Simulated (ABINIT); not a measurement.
# SiSe (P1) in ABINIT: convergence with k mesh

Aim: find how far k mesh must go before the results for SiSe settle, at PBE. This setting moves, with any that are tied to it; all else stays.

Everything below comes from runs of ABINIT 10.8.3 (patched build). Logs are shortened: lines on timing, memory, paths and dates and some standing lists are left out, and cuts for length are marked. The log counts tension as positive stress, the text compression.

## (1) The cell of the first run

The typed cell holds 2 atoms: a = 3.595 Å, b = 3.595 Å, c = 3.599 Å, α = 90.00°, β = 90.00°, γ = 120.00°.

The cell was built by a generator and needn't be a form met in nature.

The cell isn't the ideal one: atoms moved at random, drawn with an rms of 0.05 Å.

## (2) With k mesh 2 × 2 × 1

The input, run.abi:

```
# Pseudopotentials
pp_dirpath "./"
pseudos "Si.GGA_PBE-JTH.xml, Se.GGA_PBE-JTH.xml"

# Structure
acell 3.5952 3.5951960754 3.59873 Angstrom
rprim
     1.0000000000     0.0000000000     0.0000000000
    -0.5000005458     0.8660250887     0.0000000000
     0.0000000000     0.0000000000     1.0000000000
ntypat 2
znucl 14 34
natom 2
typat 1 2
xred
     0.6609040000     0.3391970000     0.4980790000
     0.0048590000    -0.0027150000     0.0001690000
chkprim 0
chksymtnons 0
tolsym 1.0e-6

# Plane-wave basis
ecut 15.0
pawecutdg 30.0
pawxcdev 0

# k points
kptopt 1
ngkpt 2 2 1
nshiftk 1
shiftk 0.0 0.0 0.0

# Exchange and correlation
ixc 11

# Bands and occupations
nband 9
occopt 6
tsmear 0.1 eV

# SCF cycle
nstep 100
tolvrs 1.0e-9

# Output
iomode 3
prtwf 0
prtden 0
prteig 0
prtebands 0
enunit 2
```

Potentials or basis: JTH PAW PBE v2.0.

Started as:

```sh
> abinit run.abi > log 2>&1
```

run.abo:

```text
.Version 10.8.3 of ABINIT
 Symmetries : space group P1 (#  1); Bravais aP (primitive triclinic)
================================================================================
 Values of the parameters that define the memory need of the present run
     intxc =       0    ionmov =       0      iscf =      17    lmnmax =       8
     lnmax =       4     mgfft =      24  mpssoang =       2    mqgrid =    3001
     natom =       2  nloc_mem =       2    nspden =       1   nspinor =       1
    nsppol =       1      nsym =       1    n1xccc =       1    ntypat =       2
    occopt =       6   xclevel =       2
       mpw =         381          nfft =       13824          nkpt =           4
 PAW method is used; the additional fine FFT grid is defined by:
   mgfftf=        36    nfftf =     46656
================================================================================
================================================================================

--------------------------------------------------------------------------------
------------- Echo of variables that govern the present computation ------------
--------------------------------------------------------------------------------
 -outvars: echo values of preprocessed input variables --------
            acell      6.7939433679E+00  6.7939359514E+00  6.8006141011E+00 Bohr
              amu      2.80855000E+01  7.89600000E+01
          chkprim           0
      chksymtnons           0
             ecut      1.50000000E+01 Hartree
           enunit           2
              ixc          11
         kptrlatt        2    0    0      0    2    0      0    0    1
          kptrlen      6.80061410E+00
            natom           2
            nband           9
            ngfft          24      24      24
          ngfftdg          36      36      36
             nkpt           4
            nstep         100
             nsym           1
           ntypat           2
           occopt           6
        pawecutdg      3.00000000E+01 Hartree
[... 192 lines left out ...]
Ewald energy        : -1.41208778976770E+01
psp_core            :  1.32159364104558E+00
local_psp           : -3.13051766526654E+00
PAW spherical_terms :  5.30616951685034E+00
internal            : -1.34219735979899E+01
'-kT*entropy'       :  1.99754152063148E-04
total_energy        : -1.34217738438379E+01
total_energy_eV     : -3.65225072170878E+02
...

--- !EnergyTermsDC
iteration_state     : {dtset: 1, }
comment             : '"Double-counting" decomposition of free energy'
band_energy         : -5.13974037061957E-01
Ewald energy        : -1.41208778976770E+01
psp_core            :  1.32159364104558E+00
xc_dc               : -4.33415956286658E+00
PAW spherical_terms :  4.22544467819846E+00
internal            : -1.34219731783615E+01
'-kT*entropy'       :  1.99754152063148E-04
total_energy_dc     : -1.34217734242095E+01
total_energy_dc_eV  : -3.65225060752207E+02
...

--- !EnergyTermsWithPAWCore
iteration_state     : {dtset: 1, }
comment             : 'Components of total free energy, including PAW core contributions'
Total energy        : -2.71998459731532E+03
Total energy DC     : -2.71998459689569E+03
Total energy (eV)   : -7.40145514606663E+04
Total energy DC (eV): -7.40145514492477E+04
...

 Cartesian components of stress tensor (hartree/bohr^3)
  sigma(1 1)= -8.86588076E-04  sigma(3 2)= -2.17713876E-07
  sigma(2 2)= -9.03045526E-04  sigma(3 1)=  3.53867133E-07
  sigma(3 3)= -6.73738959E-04  sigma(2 1)= -1.41816286E-05

-Cartesian components of stress tensor (GPa)         [Pressure=  2.4158E+01 GPa]
- sigma(1 1)= -2.60843218E+01  sigma(3 2)= -6.40536337E-03
- sigma(2 2)= -2.65685167E+01  sigma(3 1)=  1.04111305E-02
- sigma(3 3)= -1.98220845E+01  sigma(2 1)= -4.17237919E-01

== END DATASET(S) ==============================================================
================================================================================

 -outvars: echo values of variables after computation  --------
            acell      6.7939433679E+00  6.7939359514E+00  6.8006141011E+00 Bohr
           etotal     -1.3421773424E+01
            fcart      1.4814361089E-03 -8.2693256592E-04 -4.9311122345E-05
                      -1.4814361089E-03  8.2693256592E-04  4.9311122345E-05
            rprim      1.0000000000E+00  0.0000000000E+00  0.0000000000E+00
                      -5.0000054580E-01  8.6602508870E-01  0.0000000000E+00
                       0.0000000000E+00  0.0000000000E+00  1.0000000000E+00
           strten     -8.8658807637E-04 -9.0304552612E-04 -6.7373895871E-04
                      -2.1771387562E-07  3.5386713316E-07 -1.4181628615E-05
           xangst      1.7663415336E+00  1.0561000354E+00  1.7924518397E+00
                       2.2349560800E-02 -8.4532339503E-03  6.0818537000E-04
             xred      6.6090400000E-01  3.3919700000E-01  4.9807900000E-01
                       4.8590000000E-03 -2.7150000000E-03  1.6900000000E-04
 Calculation completed.
```

Wall time 3.4 s (1 thread of Arm Neoverse V2, shared host); peak memory 0.08 GiB.

What came out:

```yaml
Free_energy: -365.2251 eV
Pressure: 24.2 GPa
Largest_force: 0.087 eV/Å
Band_gap_on_the_k_mesh: 3.11 eV, indirect (least direct gap 3.17 eV)
Valence_electrons_inside_the_program's_atomic_spheres: Si 1.38; Se 4.03
```

## (3) With k mesh 3 × 3 × 2

Edit run.abi of step 2 so:

```diff
@@ -28,3 +28,3 @@
 kptopt 1
-ngkpt 2 2 1
+ngkpt 3 3 2
 nshiftk 1
```

Potentials or basis: JTH PAW PBE v2.0.

Started as:

```sh
> abinit run.abi > log 2>&1
```

Wall time 4.1 s (1 thread of Arm Neoverse V2, shared host); peak memory 0.08 GiB.

It converged, with:

```
Free energy                                           : -368.5681 eV
Pressure                                              : -0.4 GPa
Largest force                                         : 0.025 eV/Å
Band gap on the k mesh                                : none (metal or under the smearing width)
Valence electrons inside the program's atomic spheres : Si 1.35; Se 3.93
```

## (4) With k mesh 4 × 4 × 3

Edit run.abi of step 3 so:

```diff
@@ -28,3 +28,3 @@
 kptopt 1
-ngkpt 3 3 2
+ngkpt 4 4 3
 nshiftk 1
```

Started as:

```sh
> abinit run.abi > log 2>&1
```

Run time: 6.5 s. Hardware: 1 thread of Arm Neoverse V2, shared host; peak memory 0.08 GiB.

It converged, with:

```yaml
Free_energy: -368.5635 eV
Pressure: 1.7 GPa
Largest_force: 0.052 eV/Å
Band_gap_on_the_k_mesh: none (metal or under the smearing width)
Valence_electrons_inside_the_program's_atomic_spheres: Si 1.38; Se 3.91
```

## (5) With k mesh 5 × 5 × 4

Edit run.abi of step 4 so:

```diff
@@ -28,3 +28,3 @@
 kptopt 1
-ngkpt 4 4 3
+ngkpt 5 5 4
 nshiftk 1
```

Started as:

```sh
> abinit run.abi > log 2>&1
```

Run time: 10 s. Hardware: 1 thread of Arm Neoverse V2, shared host; peak memory 0.09 GiB.

The run converged. Its results:

```yaml
Free_energy: -368.6952 eV
Pressure: -0.7 GPa
Largest_force: 0.106 eV/Å
Band_gap_on_the_k_mesh: none (metal or under the smearing width)
Valence_electrons_inside_the_program's_atomic_spheres: Si 1.38; Se 3.89
```

## (6) With k mesh 7 × 7 × 5

Edit run.abi of step 5 so:

```diff
@@ -28,3 +28,3 @@
 kptopt 1
-ngkpt 5 5 4
+ngkpt 7 7 5
 nshiftk 1
```

Potentials or basis: JTH PAW PBE v2.0.

Started as:

```sh
> abinit run.abi > log 2>&1
```

Wall time 20 s (1 thread of Arm Neoverse V2, shared host); peak memory 0.1 GiB.

The run converged. Its results:

- Free energy: -368.6204 eV
- Pressure: -0.6 GPa
- Largest force: 0.029 eV/Å
- Band gap on the k mesh: none (metal or under the smearing width)
- Valence electrons inside the program's atomic spheres: Si 1.38; Se 3.89

## (7) With k mesh 8 × 8 × 6

Edit run.abi of step 6 so:

```diff
@@ -28,3 +28,3 @@
 kptopt 1
-ngkpt 7 7 5
+ngkpt 8 8 6
 nshiftk 1
```

Started as:

```sh
> abinit run.abi > log 2>&1
```

Run time: 30 s. Hardware: 1 thread of Arm Neoverse V2, shared host; peak memory 0.12 GiB.

It converged, with:

* Free energy: -368.5998 eV
* Pressure: -0.1 GPa
* Largest force: 0.063 eV/Å
* Band gap on the k mesh: none (metal or under the smearing width)
* Valence electrons inside the program's atomic spheres: Si 1.38; Se 3.89

## (8) With k mesh 9 × 9 × 7

Edit run.abi of step 7 so:

```diff
@@ -28,3 +28,3 @@
 kptopt 1
-ngkpt 8 8 6
+ngkpt 9 9 7
 nshiftk 1
```

Started as:

```sh
> abinit run.abi > log 2>&1
```

It took 43 s on 1 thread of Arm Neoverse V2, shared host; peak memory 0.14 GiB.

It converged, with:

| Property | Result |
| --- | --- |
| Free energy | -368.5992 eV |
| Pressure | 0.4 GPa |
| Largest force | 0.083 eV/Å |
| Band gap on the k mesh | none (metal or under the smearing width) |
| Valence electrons inside the program's atomic spheres | Si 1.38; Se 3.89 |

## (9) With k mesh 11 × 11 × 9

Edit run.abi of step 8 so:

```diff
@@ -28,3 +28,3 @@
 kptopt 1
-ngkpt 9 9 7
+ngkpt 11 11 9
 nshiftk 1
```

Potentials or basis: JTH PAW PBE v2.0.

Started as:

```sh
> abinit run.abi > log 2>&1
```

Wall time 80 s (1 thread of Arm Neoverse V2, shared host); peak memory 0.19 GiB.

It converged, with:

```
Free energy                                           : -368.6002 eV
Pressure                                              : 0.4 GPa
Largest force                                         : 0.069 eV/Å
Band gap on the k mesh                                : none (metal or under the smearing width)
Valence electrons inside the program's atomic spheres : Si 1.38; Se 3.89
```

## (10) With k mesh 14 × 14 × 10

Edit run.abi of step 9 so:

```diff
@@ -28,3 +28,3 @@
 kptopt 1
-ngkpt 11 11 9
+ngkpt 14 14 10
 nshiftk 1
```

Started as:

```sh
> abinit run.abi > log 2>&1
```

Wall time 2.4 min (1 thread of Arm Neoverse V2, shared host); peak memory 0.28 GiB.

Results (log left out):

- Free energy: -368.5994 eV
- Pressure: 0.0 GPa
- Largest force: 0.088 eV/Å
- Band gap on the k mesh: none (metal or under the smearing width)
- Valence electrons inside the program's atomic spheres: Si 1.38; Se 3.89

## (11) Summary

```tsv
k mesh	energy less the tightest run (meV/atom)	pressure (GPa)	largest force (eV/Å)	gap on the mesh (eV)	SCF cycles	CPU time (s)	peak memory (GiB)
2 × 2 × 1	1687.15	24.16	0.087	3.114	13	3.4	0.08
3 × 3 × 2	15.64	-0.36	0.025	0.000	12	4.1	0.08
4 × 4 × 3	17.93	1.69	0.052	0.000	13	6.5	0.08
5 × 5 × 4	-47.91	-0.71	0.106	0.000	13	10	0.09
7 × 7 × 5	-10.53	-0.62	0.029	0.000	13	20	0.1
8 × 8 × 6	-0.24	-0.12	0.063	0.000	13	30	0.12
9 × 9 × 7	0.10	0.42	0.083	0.000	13	43	0.14
11 × 11 × 9	-0.41	0.38	0.069	0.000	13	80	0.19
14 × 14 × 10	0.00	0.04	0.088	0.000	13	140	0.28
```

Against the tightest run, the energy stays within 1 meV/atom from 8 × 8 × 6 on; the gap on the mesh stays within 0.01 eV from 3 × 3 × 2 on. Not settled before the last step: the pressure (to 0.1 GPa), the largest force (to 0.005 eV/Å). Meshes of other sizes hit other points, so gaps and Fermi surfaces needn't settle smoothly. The tightest run that finished is the yardstick and may itself not be fully converged.
